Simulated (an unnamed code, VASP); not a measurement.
# ZnCd2Se3 in two plane-wave programs

Aim: how closely do two programs agree when they are given the same cell, functional and k mesh? The cell is taken from a series of runs on this material, whose earlier steps may have relaxed, scaled, displaced or heated it; both programs get it as it stands.

Method: plane waves, with VASP 6.6.1 beside it; HSE06, in the unnamed code.

**1. Set-up**

The cell holds 12 atoms: 2 Zn, 6 Se and 4 Cd. Cell: a = 4.177 Å, b = 4.177 Å, c = 17.941 Å, α = 90.0°, β = 90.0°, γ = 90.0°. It derives from ZnSe. The structure's axis is c.

Coordinates:

```
Zn Se Cd
1.0
     4.17710    0.00000    0.00000
     0.00000    4.17741    0.00000
     0.00000    0.00000   17.94051
Zn Se Cd
2 6 4
Direct
  0.00000 0.00000 0.03878
  0.50000 0.50000 0.18636
  0.50000 0.00000 0.11260
  0.00000 0.50000 0.25964
  0.50000 0.00000 0.43631
  0.00000 0.50000 0.61262
  0.50000 0.00000 0.78893
  0.00000 0.50000 0.96555
  0.00000 0.00000 0.34813
  0.50000 0.50000 0.52442
  0.00000 0.00000 0.70075
  0.50000 0.50000 0.87700
```

**2. VASP: single point, HSE06**

A single point takes one fixed geometry, so differences don't come from the geometry; what else differs is listed under the comparison.

Lines of VASP's logs that name or quote its potential files are left out.

The run reads the wave functions of an earlier VASP run, which isn't shown here.

Input file INCAR:

```
SYSTEM = ZnCd2Se3
PREC = Accurate
ENCUT = 400
EDIFF = 1E-06
NELM = 100
ISMEAR = 0
SIGMA = 0.01
LREAL = .FALSE.
ALGO = Normal
LHFCALC = .TRUE.
AEXX = 0.25
GGA = PE
HFSCREEN = 0.208
LASPH = .TRUE.
NBANDS = 66
PRECFOCK = Fast
LORBIT = 11
LWAVE = .FALSE.
LCHARG = .FALSE.
KPAR = 4
NCORE = 4
ISIF = 2
```

Input file POSCAR:

```
ZnCd2Se3
1.0
    4.1771034235      0.0000000000      0.0000000000
    0.0000000000      4.1774080467      0.0000000000
    0.0000000000      0.0000000000     17.9405142069
Zn Se Cd
2 6 4
Direct
    0.0000000000      0.0000000000      0.0387767764
    0.5000000000      0.5000000000      0.1863553445
    0.5000000000      0.0000000000      0.1126020843
    0.0000000000      0.5000000000      0.2596443275
    0.5000000000      0.0000000000      0.4363111107
    0.0000000000      0.5000000000      0.6126230167
    0.5000000000      0.0000000000      0.7889285779
    0.0000000000      0.5000000000      0.9655541932
    0.0000000000      0.0000000000      0.3481332828
    0.5000000000      0.5000000000      0.5244239896
    0.0000000000      0.0000000000      0.7007479994
    0.5000000000      0.5000000000      0.8770022239
```

Input file KPOINTS:

```
Automatic mesh
0
Gamma
4 4 2
0 0 0
```

Potentials, in the order of the species: Zn, Se and Cd (PBE family, release 64).

The run is started by

```sh
> mpirun -np 16 vasp_std
```

Numbers of over 12 decimals in the logs are rounded to 6 here.

Output:

```text
[banner, memory and clock lines left out]
running   16 mpi-ranks, on    1 nodes
 distrk:  each k-point on    4 cores,    4 groups
 distr:  one band on    4 cores,    1 groups

 POSCAR found type information on POSCAR ZnSeCd
 POSCAR found :  3 types and      12 ions
 LDA part: xc-table for (Slater+PW92), standard interpolation
 found WAVECAR, reading the header
 POSCAR, INCAR and KPOINTS ok, starting setup
 FFT: planning ... GRIDC
 FFT: planning ... GRID_SOFT
 FFT: planning ... GRID
 reading WAVECAR
 the WAVECAR file was read successfully
 initial charge from wavefunction
 entering main loop
       N       E                     dE             d eps       ncg     rms          rms(c)
DAV:   1    -0.419359036316E+02   -0.41936E+02   -0.37838E+00  2844   0.189E+01    0.513E+00
DAV:   2    -0.419410505461E+02   -0.51469E-02   -0.77951E-01  2682   0.897E+00    0.299E+00
DAV:   3    -0.419376000435E+02    0.34505E-02   -0.79099E-02  2756   0.193E+00    0.182E+00
DAV:   4    -0.419358997677E+02    0.17003E-02   -0.61081E-03  2622   0.569E-01    0.107E+00
DAV:   5    -0.419352013922E+02    0.69838E-03   -0.93983E-04  2764   0.133E-01    0.616E-01
DAV:   6    -0.419350105877E+02    0.19080E-03   -0.21417E-04  2538   0.658E-02    0.352E-01
DAV:   7    -0.419349392554E+02    0.71332E-04   -0.27625E-05  2576   0.240E-02    0.200E-01
DAV:   8    -0.419349132868E+02    0.25969E-04   -0.10705E-05  2346   0.148E-02    0.113E-01
DAV:   9    -0.419349046697E+02    0.86170E-05   -0.46093E-06  2138   0.100E-02    0.640E-02
DAV:  10    -0.419349018725E+02    0.27973E-05   -0.17361E-06  1838   0.667E-03    0.365E-02
DAV:  11    -0.419349009495E+02    0.92297E-06   -0.76459E-07  1642   0.500E-03
   1 F= -.41934901E+02 E0= -.41934901E+02  d E =-.161887E-13
```

From OUTCAR (step 2):

```text
ion  position               nearest neighbor table
   1  0.000  0.000  0.039-   8 2.47   8 2.47   3 2.47   3 2.47
   2  0.500  0.500  0.186-   4 2.47   4 2.47   3 2.47   3 2.47
   3  0.500  0.000  0.113-   2 2.47   2 2.47   1 2.47   1 2.47
   4  0.000  0.500  0.260-   2 2.47   2 2.47   9 2.62   9 2.62
   5  0.500  0.000  0.436-  10 2.62  10 2.62   9 2.62   9 2.62
   6  0.000  0.500  0.613-  11 2.62  11 2.62  10 2.62  10 2.62
   7  0.500  0.000  0.789-  12 2.62  12 2.62  11 2.62  11 2.62
   8  0.000  0.500  0.966-   1 2.47   1 2.47  12 2.62  12 2.62
   9  0.000  0.000  0.348-   5 2.62   5 2.62   4 2.62   4 2.62
  10  0.500  0.500  0.524-   5 2.62   5 2.62   6 2.62   6 2.62
  11  0.000  0.000  0.701-   6 2.62   6 2.62   7 2.62   7 2.62
  12  0.500  0.500  0.877-   7 2.62   7 2.62   8 2.62   8 2.62

  LATTYP: Found a simple orthorhombic cell.
 ALAT       =     4.1771034235
 B/A-ratio  =     1.0000729269
 C/A-ratio  =     4.2949652877

 Subroutine GETGRP returns: Found  4 space group operations
 (whereof  4 operations were pure point group operations)

The static configuration has the point symmetry C_2v.

 Found     18 irreducible k-points:

   k-points           NKPTS =     18   k-points in BZ     NKDIM =     32   number of bands    NBANDS=     66

   dimension x,y,z NGX =    28 NGY =   28 NGZ =  120
   dimension x,y,z NGXF=    56 NGYF=   56 NGZF=  240

   ENCUT  =  400.0 eV  29.40 Ry    5.42 a.u.   6.81  6.81 29.26*2*pi/ulx,y,z

   NELECT =     108.0000    total number of electrons

 k-points in reciprocal lattice and weights: Automatic mesh
   0.00000000  0.00000000  0.00000000       0.031
   0.25000000  0.00000000  0.00000000       0.062
   0.50000000  0.00000000  0.00000000       0.031
   0.00000000  0.25000000  0.00000000       0.062
   0.25000000  0.25000000  0.00000000       0.125
   0.50000000  0.25000000  0.00000000       0.062
   0.00000000  0.50000000  0.00000000       0.031
   0.25000000  0.50000000  0.00000000       0.062
   0.50000000  0.50000000  0.00000000       0.031
[...]
0.25000000  0.50000000  0.50000000       0.062
   0.50000000  0.50000000  0.50000000       0.031

  exchange ACFDT corr.  =         0.00000000  see jH, gK, PRB 81, 115126

 average (electrostatic) potential at core
       1 -29.9537       2 -29.9540       3 -52.5998       4 -52.5532       5 -52.4898
       6 -52.4882       7 -52.4901       8 -52.5527       9 -33.3191      10 -33.3168
      11 -33.3169      12 -33.3189

 E-fermi :   0.6895

 k-point     1 :       0.0000    0.0000    0.0000
  band No.  band energies     occupation
    ...
     50       0.0772      2.00000
     51       0.0786      2.00000
     52       0.5355      2.00000
     53       0.6399      2.00000
     54       0.6412      2.00000
     55       2.3754      0.00000
     56       4.1712      0.00000
     57       4.2044      0.00000
     58       4.5804      0.00000
     59       4.7621      0.00000
    ...

 k-point     2 :       0.2500    0.0000    0.0000
  band No.  band energies     occupation
    ...
     50      -0.0862      2.00000
     51       0.0296      2.00000
     52       0.0923      2.00000
     53       0.1375      2.00000
     54       0.4593      2.00000
     55       4.0196      0.00000
     56       4.1249      0.00000
     57       4.4117      0.00000
     58       4.9415      0.00000
     59       5.3787      0.00000
    ...

 k-point     3 :       0.5000    0.0000    0.0000
  band No.  band energies     occupation
    ...
     50      -0.4691      2.00000
     51      -0.1074      2.00000
     52      -0.0532      2.00000
     53      -0.0460      2.00000
     54      -0.0456      2.00000
     55       4.3455      0.00000
     56       4.3643      0.00000
     57       4.4026      0.00000
     58       4.4223      0.00000
     59       5.6145      0.00000
    ...

  Total        3.4070080      3.4464330      3.0234828      0.0000000      0.0000000      0.0000000
  in kB       17.4367972     17.6385713     15.4739458      0.0000000      0.0000000      0.0000000
  external PRESSURE =      16.8497714 kB  Pullay stress =       0.0000000 kB

  energy-cutoff  :      400.00
  volume of cell :      313.05
      direct lattice vectors                 reciprocal lattice vectors
     4.177103424  0.000000000  0.000000000     0.239400345  0.000000000  0.000000000
     0.000000000  4.177408047  0.000000000     0.000000000  0.239382887  0.000000000
     0.000000000  0.000000000 17.940514207     0.000000000  0.000000000  0.055739762

 POSITION                                       TOTAL-FORCE (eV/Angst)
 -----------------------------------------------------------------------------------
      0.00000      0.00000      0.69568         0.000000      0.000000      0.009112
      2.08855      2.08870      3.34331         0.000000      0.000000     -0.003772
      2.08855      0.00000      2.02014         0.000000      0.000000     -0.002877
      0.00000      2.08870      4.65815         0.000000      0.000000      0.012781
      2.08855      0.00000      7.82765         0.000000      0.000000     -0.005958
      0.00000      2.08870     10.99077         0.000000      0.000000     -0.003373
      2.08855      0.00000     14.15378         0.000000      0.000000     -0.002881
      0.00000      2.08870     17.32254         0.000000      0.000000     -0.017255
      0.00000      0.00000      6.24569         0.000000      0.000000      0.001432
      2.08855      2.08870      9.40844         0.000000      0.000000      0.006114
      0.00000      0.00000     12.57178         0.000000      0.000000     -0.000506
      2.08855      2.08870     15.73387         0.000000      0.000000      0.007183
 -----------------------------------------------------------------------------------
    total drift:                                0.000006      0.000004      0.000057

  FREE ENERGIE OF THE ION-ELECTRON SYSTEM (eV)
  ---------------------------------------------------
  free  energy   TOTEN  =       -41.9349009495 eV

  energy  without entropy=      -41.9349009495  energy(sigma->0) =      -41.93490095

 total charge
# of ion       s       p       d       tot
------------------------------------------
    1        0.488   0.421   9.821  10.730
    2        0.488   0.421   9.821  10.730
    3        1.445   2.484   0.025   3.953
    4        1.446   2.479   0.023   3.948
    5        1.448   2.472   0.021   3.942
    6        1.448   2.472   0.021   3.941
    7        1.448   2.473   0.021   3.942
    8        1.446   2.479   0.023   3.948
    9        0.420   0.321   9.593  10.335
   10        0.419   0.320   9.594  10.333
   11        0.419   0.320   9.594  10.333
   12        0.420   0.321   9.593  10.335
--------------------------------------------------
tot         11.336  16.984  58.152  86.471

[... 3 further parts left out ...]
```

The run ends at a pressure of 1.68 GPa, with forces up to 0.017 eV/Å.

(Continued in part 2 of 2.)

[Lines on the potential files, build, host, timing and source positions are cut from VASP's logs without a mark.]

[Logs are printed without paths, hosts, clocks, repeated set-up lines and the standing remarks that a program may print on its own settings, such as how far it seeks lower states.]

[Hosts, paths, dates, database ids (printed as entryN), source tags and the programs' standing remarks are cut or masked in the printed files.]

[VASP runs that did not converge can be left out without a line of their own.]
